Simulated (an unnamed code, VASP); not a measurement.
# Cross-check of GaAs (GaAs(110)) between VASP and the unnamed code, part 2 of 3

One calculation is typed for both programs; each brings its own data sets and cutoff. How far apart do they land?  The structure shown is the end of the VASP relaxation below.

VASP 6.6.1 and the unnamed code.

So far: Set-up; VASP: relaxation, PBE.

### 3. The unnamed code: single point, PBE

Level of this step: the unnamed code beside VASP: Kohn-Sham DFT, plane waves, PBE (unnamed code).

The unnamed code runs on its default PAW (the set named soft_2) files.

The same cell, functional, mesh and smearing now go to the unnamed code, which takes its cutoff from its data sets.

The input, input.yaml:

```yaml
crystal:
  lattice:
    - [3.99198412, 0.0, 0.0]
    - [0.0, 5.64551808, 0.0]
    - [0.0, 0.0, 32.48849695]
  atoms:
    - { symbol: Ga, position: [0.0, 0.05818816, 0.25982604] }
    - { symbol: Ga, position: [0.5, 0.48002318, 0.30573219] }
    - { symbol: Ga, position: [0.0, 0.98748571, 0.37398118] }
    - { symbol: Ga, position: [0.5, 0.48681493, 0.43589245] }
    - { symbol: Ga, position: [0.0, 0.98944503, 0.5] }
    - { symbol: Ga, position: [0.5, 0.48681493, 0.56410755] }
    - { symbol: Ga, position: [0.0, 0.98748571, 0.62601882] }
    - { symbol: Ga, position: [0.5, 0.48002318, 0.69426781] }
    - { symbol: Ga, position: [0.0, 0.05818816, 0.74017396] }
    - { symbol: As, position: [0.0, 0.73700098, 0.31052263] }
    - { symbol: As, position: [0.5, 0.27229521, 0.23734772] }
    - { symbol: As, position: [0.0, 0.74165276, 0.43699763] }
    - { symbol: As, position: [0.5, 0.24472739, 0.37167112] }
    - { symbol: As, position: [0.0, 0.74165276, 0.56300237] }
    - { symbol: As, position: [0.5, 0.24417831, 0.5] }
    - { symbol: As, position: [0.0, 0.73700098, 0.68947737] }
    - { symbol: As, position: [0.5, 0.24472739, 0.62832888] }
    - { symbol: As, position: [0.5, 0.27229521, 0.76265228] }
hamiltonian:
  xc: pbe
  pseudopotentials: { kind: paw }
kpoints:
  mp_grid: { grid: [6, 4, 1] }
scf:
  occupations: { method: gaussian, width: 0.03 }
  n_extra_bands: 8
efield:
  axis: 3
  dipole_correction: true
  ramp_width: 0.04
output:
  forces: true
  eigenvalues: true
```

Started as:

```bash
dft run input.yaml --threads 8 --pin off --max-ram 18432MiB --backend cpu --events-out ev --progress --plain --runs-dir out
```

Numbers of over 12 decimals in the logs are rounded to 6 here.

Output:

```text
scf.n_extra_bands = 8 over 126 filled bands (N_el = 252.0): the run solves 134 bands
Engine: dft, aarch64-unknown-linux-gnu
Pseudopotentials: kind: paw
Pseudopotential: Ga, paw, valence charge 13, recommended cutoff 420 eV (normal), Ga.paw
Pseudopotential: As, paw, valence charge 15, recommended cutoff 420 eV (normal), As.paw
Functional definition: PBE
  parameter kappa = 0.804
  parameter beta = 0.066725
  exchange = pbe_x(kappa = kappa, mu = beta*pi^2/3)
  correlation = pbe_c(beta = beta)
Crystal: 18 atoms, lattice volume = 732.187 Å³
Basis set: ecut = 420 eV, 14379 PW (Γ), exchange–correlation on 54×80×450 points (8 copies of the dense FFT grid, shifted against one another)
Bands: 134, of which v1, the nominal top of the filled ones, is band 126 counted from 1 (125 counted from 0)
Symmetry: 2 space group operations
k-points: 12 of 24 (time reversal used)
Non-local potential: Ga, projectors of the file, l = 0: 2, l = 1: 2, l = 2: 3, l = 3: 1
Non-local potential: As, projectors of the file, l = 0: 2, l = 1: 2, l = 2: 3, l = 3: 1
PAW form: soft (Blöchl's): semilocal exchange-correlation on the pseudo side does not see the compensation charge
PAW one-centre angular grid: Ga, 590 points (default); XC on 64 Gauss nodes
PAW one-centre angular grid: As, 590 points (default); XC on 64 Gauss nodes
Initial density: superposition of atomic densities (neutral atoms: chi_scale 0, normalization atom), corrected by the library's trained network
Initial wavefunctions: pseudopotential atomic-orbital guess
Functional: x = pbe(κ = 0.804, μ = 0.219515), c = pbe(β = 0.066725)
SCF iter   1: F=—  HF=-77757.013321 eV  |F-HF|=—  |Δ(HF+E_count)|=         —  Δρ=1.59e-3  dr2=6.81e-2  ethr=1.77e-3  p=0.000 e·Å  D=1.66e-13 V/Å  ΔV_dip=-0.00 eV  dr2_dipole=1.03e-7  V_vac-E_F(+/−)=4.30/4.30 eV  ⟨swp⟩=6.3  Hψ=6068  notcnv=0
efield: sawtooth ramp at fractional position 0.9800 (placed from the atoms, in the widest stretch of the axis that holds none; the zero of the levels goes with the place), width 0.0400; the density the first Hamiltonian is built on has a dipole p = 0.000 e·Å; the dipole correction subtracts the counter field D = 1.66e-13 V/Å, which shifts the + side's vacuum level by -0.00 eV against the − side's; the planar-averaged density in the ramp window peaks in size at 1.2e-5 e/Å³
preconditioner: auto → Resta (q_TF=auto, 2.284 Å⁻¹)  ε∞=2.9  [insulator: Δε(μ)=0.625 eV  Ē_g=12.536 eV  σ=0.030 eV  W_gap=1.00  n_scr=160 (ndim 8)  ℏωp=17.5 eV  f_vac=0.423  D(μ)=0.00/eV (n_scr^D=0)  ε∞_Penn≈2.9  vacuum switching on, ρ_ref=1.1e-2 e/Å³]
SCF iter   2: F=—  HF=-77757.000137 eV  |F-HF|=—  |Δ(HF+E_count)|=   1.32e-2  Δρ=9.05e-4  dr2=4.89e-2  ethr=2.70e-5  p=0.000 e·Å  D=4.10e-5 V/Å  ΔV_dip=-0.00 eV  dr2_dipole=6.04e-7  V_vac-E_F(+/−)=4.49/4.49 eV  ⟨swp⟩=2.6  Hψ=3056  notcnv=0  defer=24
SCF iter   3: F=—  HF=-77756.996072 eV  |F-HF|=—  |Δ(HF+E_count)|=   4.06e-3  Δρ=6.07e-4  dr2=5.46e-3  ethr=1.94e-5  p=-0.000 e·Å  D=-1.80e-5 V/Å  ΔV_dip=0.00 eV  dr2_dipole=1.34e-7  V_vac-E_F(+/−)=4.37/4.37 eV  ⟨swp⟩=2.1  Hψ=1862  notcnv=0  defer=24
SCF iter   4: F=—  HF=-77756.996890 eV  |F-HF|=—  |Δ(HF+E_count)|=   8.18e-4  Δρ=2.86e-4  dr2=9.15e-4  ethr=2.17e-6  p=0.000 e·Å  D=5.55e-5 V/Å  ΔV_dip=-0.00 eV  dr2_dipole=1.22e-6  V_vac-E_F(+/−)=4.38/4.38 eV  ⟨swp⟩=2.0  Hψ=2604  notcnv=0  defer=24
SCF iter   5: F=—  HF=-77756.996687 eV  |F-HF|=—  |Δ(HF+E_count)|=   2.03e-4  Δρ=1.18e-4  dr2=1.15e-4  ethr=3.63e-7  p=-0.000 e·Å  D=-3.93e-5 V/Å  ΔV_dip=0.00 eV  dr2_dipole=6.06e-7  V_vac-E_F(+/−)=4.37/4.37 eV  ⟨swp⟩=2.0  Hψ=2583  notcnv=0  defer=24
SCF iter   6: F=—  HF=-77756.996767 eV  |F-HF|=—  |Δ(HF+E_count)|=   7.91e-5  Δρ=5.20e-5  dr2=5.04e-5  ethr=4.56e-8  p=0.001 e·Å  D=3.00e-4 V/Å  ΔV_dip=-0.01 eV  dr2_dipole=3.51e-5  V_vac-E_F(+/−)=4.37/4.38 eV  ⟨swp⟩=2.0  Hψ=3096  notcnv=0  defer=24
SCF iter   7: F=—  HF=-77756.996696 eV  |F-HF|=—  |Δ(HF+E_count)|=   7.06e-5  Δρ=2.56e-5  dr2=2.84e-5  ethr=2.00e-8  p=-0.001 e·Å  D=-2.58e-4 V/Å  ΔV_dip=0.01 eV  dr2_dipole=2.58e-5  V_vac-E_F(+/−)=4.38/4.37 eV  ⟨swp⟩=2.0  Hψ=3120  notcnv=0  defer=24
SCF iter   8: F=—  HF=-77756.996693 eV  |F-HF|=—  |Δ(HF+E_count)|=   3.13e-6  Δρ=1.19e-5  dr2=2.69e-6  ethr=1.13e-8  p=0.000 e·Å  D=3.47e-5 V/Å  ΔV_dip=-0.00 eV  dr2_dipole=4.67e-7  V_vac-E_F(+/−)=4.37/4.37 eV  ⟨swp⟩=3.0  Hψ=3113  notcnv=0  defer=24
SCF iter   9: F=—  HF=-77756.996693 eV  |F-HF|=—  |Δ(HF+E_count)|=   6.83e-7  Δρ=5.58e-6  dr2=2.23e-7  ethr=1.07e-9  p=0.000 e·Å  D=3.78e-6 V/Å  ΔV_dip=-0.00 eV  dr2_dipole=5.34e-9  V_vac-E_F(+/−)=4.37/4.37 eV  ⟨swp⟩=2.0  Hψ=2423  notcnv=0  defer=24
SCF iter  10: F=-77756.996694 eV  HF=-77756.996694 eV  |F-HF|=2.67e-8  |Δ(HF+E_count)|=   4.04e-7  Δρ=2.04e-6  dr2=6.57e-8  ethr=3.97e-11  p=0.000 e·Å  D=1.09e-6 V/Å  ΔV_dip=-0.00 eV  dr2_dipole=3.90e-10  V_vac-E_F(+/−)=4.37/4.37 eV  ⟨swp⟩=9.2  Hψ=6832  notcnv=0
SCF 1 converged in 10 iterations: F = -77756.996694 eV  dr2 = 6.57e-8
  greatest PAW one-centre occupation: 0.999 electrons in one spin orbital (limit 2), on the As atom at site 10 (counted from 0), in its partial waves of l = 2
SCF converged after 10 iterations
Free energy (F): -77756.996694 eV
Harris-Foulkes:  -77756.996694 eV  (|F-HF|=2.67e-8)
Internal energy: -77756.996694 eV  (E = F + TS)
E sigma→0 (E₀):  -77756.996694 eV
Fermi energy:    2.830072 eV
Dipole field:    D = -0.000013 V/Å  (p = -0.000052 e·Å, saw-weighted, corrected)
Work function:   Φ+ = 4.3701 eV   Φ− = 4.3697 eV
Levels:          The Fermi level and band energies are counted from a zero that moves with the ramp; work functions are not
--- Per-component energies (eV) ---
  E_band       = -4235.688484
  E_kinetic    = 1962.824056
  E_local      = -293085.867858  (includes V_loc(G=0)·N_el)
  E_nonlocal   = -2214.994119
  E_hartree    = 145970.896591
  E_xc         = -1330.599984
  E_vxc        = -1229.203936  (∫ρ·V_xc dr)
  E_paw        = -34414.715016  (= ΣΔE_a)
  E_vpaw       = -1610.195166  (= ΣTr[D̂ρ^β])
  E_aug_tail   = -0.001009  (compensation charges beyond the density's cutoff)
  E_efield     = 0.000000  (sawtooth field / dipole correction)
  E_vefield    = 0.000000  (∫n·V_field dr)
  E_ewald      = 105355.460645
  E_smearing   = -0.000000  (= −TS)
  E_closure    = 0.000000  (closes the sum)
  Σ components = -77756.996694   (vs F -77756.996694, Δ=0.00e0)
--- Forces (eV/Å), atoms counted from 1 ---
  atom   1  Ga     0.00000000     0.01200399    -0.00454551
  atom   2  Ga    -0.00000000     0.01720085     0.02376297
  atom   3  Ga    -0.00000000     0.02704570    -0.01001320
  atom   4  Ga    -0.00000000     0.00933325    -0.00973207
  atom   5  Ga    -0.00000000     0.01077096    -0.00000254
  atom   6  Ga    -0.00000000     0.00933475     0.00972604
  atom   7  Ga    -0.00000000     0.02704739     0.01000590
  atom   8  Ga    -0.00000000     0.01720003    -0.02377028
  atom   9  Ga     0.00000000     0.01199887     0.00454398
  atom  10  As     0.00000000     0.02399178     0.00203632
  atom  11  As    -0.00000000    -0.02264487     0.09251641
  atom  12  As    -0.00000000    -0.01132344    -0.01895280
  atom  13  As    -0.00000000    -0.04009244     0.02290227
  atom  14  As    -0.00000000    -0.01132402     0.01895900
  atom  15  As    -0.00000000    -0.04177418     0.00000283
  atom  16  As     0.00000000     0.02399301    -0.00202576
  atom  17  As    -0.00000000    -0.04009288    -0.02289197
  atom  18  As    -0.00000000    -0.02264620    -0.09251256
  max |Σ_I F_I| component: 2.26e-5 eV/Å
--- Band table (eV; the first three rows and the last of 12) ---
  k-point 0: bands = [... 122 lower, 2.1400, 2.1621, 2.3810, 2.4965, 3.1640, 3.8630, 3.9431, 4.1427, ... 4 higher]
  k-point 1: bands = [... 122 lower, 1.8702, 1.8774, 1.9361, 1.9374, 3.7598, 3.8072, 3.9606, 4.2128, ... 4 higher]
  k-point 2: bands = [... 122 lower, 1.4567, 1.4667, 1.4831, 1.5192, 3.4505, 3.6406, 3.7076, 4.1115, ... 4 higher]
  k-point 11: bands = [... 122 lower, 1.1036, 1.1314, 1.4857, 1.5075, 3.1657, 3.7289, 3.7502, 4.7982, ... 4 higher]
```

The job ended after 46 s (8 threads of Arm Neoverse N1, shared host; peak memory 3.9 GiB; 5.9 min of CPU time).

### 4. Differences

Known differences besides the PAW data sets themselves: the data sets hold 252 valence electrons in the unnamed code (default PAW (the set named soft_2) files) and 72 in VASP; the cutoff is 420 eV in the unnamed code and 320 eV in VASP (PREC = Normal, projectors in real space); VASP leaves aspherical gradient terms in its spheres out (LASPH is not set), the unnamed code keeps them. Total energies have different zeros and are not compared.

Compared:

```tsv
quantity	unnamed code	VASP	difference
gap on the k mesh (eV)	0.667	0.694	-0.027
```

At this near-relaxed geometry the largest component of a force difference is 81 meV/Å.

### 5. What moves the difference

The difference is large enough to ask for its cause, so further runs change the set-up of one program at a time, as the table lists.

```tsv
run	r.m.s. force difference (meV/Å)
as above	19
norm-conserving potentials (cutoff 1143 eV)	17
```

The further unnamed-code run took 3.5 min on 8 threads of Arm Neoverse N1, shared host.

### 6. The unnamed code: band structure, PBE

Levels along a path test the potential and the projectors away from the mesh points.

The input, input.yaml:

```yaml
crystal:
  lattice:
    - [3.9919841175, 0.0, 0.0]
    - [0.0, 5.6455180797, 0.0]
    - [0.0, 0.0, 32.488496954]
  atoms:
    - { symbol: Ga, position: [0.0, 0.0581881641, 0.2598260356] }
    - { symbol: Ga, position: [0.5, 0.4800231831, 0.3057321926] }
    - { symbol: Ga, position: [0.0, 0.9874857124, 0.373981179] }
    - { symbol: Ga, position: [0.5, 0.4868149302, 0.4358924548] }
    - { symbol: Ga, position: [0.0, 0.9894450343, 0.5] }
    - { symbol: Ga, position: [0.5, 0.4868149302, 0.5641075452] }
    - { symbol: Ga, position: [0.0, 0.9874857124, 0.626018821] }
    - { symbol: Ga, position: [0.5, 0.4800231831, 0.6942678074] }
    - { symbol: Ga, position: [0.0, 0.0581881641, 0.7401739644] }
    - { symbol: As, position: [0.0, 0.737000979, 0.3105226259] }
    - { symbol: As, position: [0.5, 0.2722952089, 0.2373477183] }
    - { symbol: As, position: [0.0, 0.7416527614, 0.4369976265] }
    - { symbol: As, position: [0.5, 0.2447273877, 0.3716711162] }
    - { symbol: As, position: [0.0, 0.7416527614, 0.5630023735] }
    - { symbol: As, position: [0.5, 0.2441783122, 0.5] }
    - { symbol: As, position: [0.0, 0.737000979, 0.6894773741] }
    - { symbol: As, position: [0.5, 0.2447273877, 0.6283288838] }
    - { symbol: As, position: [0.5, 0.2722952089, 0.7626522817] }
hamiltonian:
  xc: pbe
  pseudopotentials: { kind: paw }
kpoints:
  mp_grid: { grid: [6, 4, 1] }
  band_path:
    path:
      - [0.0, 0.0, 0.0]
      - [0.07692, 0.0, 0.0]
      - [0.15385, 0.0, 0.0]
      - [0.26923, 0.0, 0.0]
      - [0.34615, 0.0, 0.0]
      - [0.42308, 0.0, 0.0]
      - [0.5, 0.0, 0.0]
      - [0.5, 0.07692, 0.0]
      - [0.5, 0.19231, 0.0]
      - [0.5, 0.26923, 0.0]
      - [0.5, 0.34615, 0.0]
      - [0.5, 0.46154, 0.0]
      - [0.5, 0.5, 0.0]
      - [0.42308, 0.5, 0.0]
      - [0.30769, 0.5, 0.0]
      - [0.23077, 0.5, 0.0]
      - [0.11538, 0.5, 0.0]
      - [0.03846, 0.5, 0.0]
      - [0.0, 0.5, 0.0]
      - [0.0, 0.38462, 0.0]
      - [0.0, 0.30769, 0.0]
      - [0.0, 0.23077, 0.0]
      - [0.0, 0.11538, 0.0]
      - [0.0, 0.03846, 0.0]
      - [0.03846, 0.03846, 0.0]
      - [0.11538, 0.11538, 0.0]
      - [0.19231, 0.19231, 0.0]
      - [0.30769, 0.30769, 0.0]
      - [0.38462, 0.38462, 0.0]
      - [0.5, 0.5, 0.0]
    npoints: 1
scf:
  occupations: { method: gaussian, width: 0.03 }
  n_extra_bands: 15
efield:
  axis: 3
  dipole_correction: true
  ramp_width: 0.04
output:
  forces: true
  eigenvalues: true
```

Output:

```text
[...]
Crystal: 18 atoms, lattice volume = 732.187 Å³
Basis set: ecut = 420 eV, 14379 PW (Γ), exchange–correlation on 54×80×450 points (8 copies of the dense FFT grid, shifted against one another)
Bands: 141, of which v1, the nominal top of the filled ones, is band 126 counted from 1 (125 counted from 0)
Symmetry: 2 space group operations
[...]
k-point 0: bands = [... 122 lower, 2.1400, 2.1621, 2.3810, 2.4965, 3.1640, 3.8630, 3.9431, 4.1428, ... 11 higher]
  k-point 1: bands = [... 122 lower, 1.8702, 1.8774, 1.9361, 1.9374, 3.7598, 3.8072, 3.9606, 4.2128, ... 11 higher]
  k-point 2: bands = [... 122 lower, 1.4567, 1.4667, 1.4831, 1.5192, 3.4505, 3.6406, 3.7076, 4.1115, ... 11 higher]
  k-point 11: bands = [... 122 lower, 1.1036, 1.1314, 1.4857, 1.5075, 3.1657, 3.7289, 3.7502, 4.7982, ... 11 higher]
[key lines of the parts left out:]
SCF converged after 10 iterations
Free energy (F): -77756.996694 eV
Fermi energy:    2.830076 eV
Dipole field:    D = -0.000030 V/Å  (p = -0.000121 e·Å, saw-weighted, corrected)
Work function:   Φ+ = 4.3704 eV   Φ− = 4.3694 eV
```

Wall time 1.7 min (8 threads); peak memory 5.3 GiB.

(Part 2 of 3 ends here.)

[Lines on the potential files, build, host, timing and source positions are cut from VASP's logs without a mark.]

[Logs are printed without paths, hosts, clocks, repeated set-up lines and the standing remarks that a program may print on its own settings, such as how far it seeks lower states.]

[Hosts, paths, dates, database ids (printed as entryN), source tags and the programs' standing remarks are cut or masked in the printed files.]
